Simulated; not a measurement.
**Structures of Zn2B3: which is lowest?**

Plane-wave DFT with scalar-relativistic PAW potentials, cutoff 420 eV, Γ-centred meshes chosen by cell and gap, Gaussian smearing with energies taken to zero width. Every cell was relaxed (cell and atoms) in a run of its own, within the symmetry of its start. Functional: PBE.

Relaxed structures (starts from databases or built by putting these elements on another compound's sites):
A. P-3m1, 5 atoms in the computed cell, a = 2.946 Å, c = 7.083 Å; sites (symmetry × multiplicity) Zn 3m. × 2, B -3m. × 1 + 3m. × 2; start: built
B. R32, 5 atoms in the computed cell, a = 5.078 Å, c = 7.755 Å; sites (symmetry × multiplicity) Zn 3. × 6, B .2 × 9; start: built

Problem. Rank them by energy. Could pressure change the order?

Solution.
| structure | group | E − E(lowest) (meV/atom) | V (Å³/atom) | gap on mesh (eV) |
| --- | --- | --- | --- | --- |
| A | P-3m1 | 0.0 | 10.65 | 0.00 |
| B | R32 | 97 | 11.55 | 0.00 |

A is lowest, 97 meV/atom under B. The lowest is also the densest of these, so pressure wouldn't bring one of the others in at first order. Other structures may lie lower than all of these, and vibrations aren't counted.

Of two timed runs behind this (PBE cell relaxation; inputs of 5 atoms), the shorter took 27 s of wall time and the longer 2 min, on one thread of Arm Neoverse V1 or Arm Neoverse V2. The hosts were shared, so the times are rough. The program was a development build.
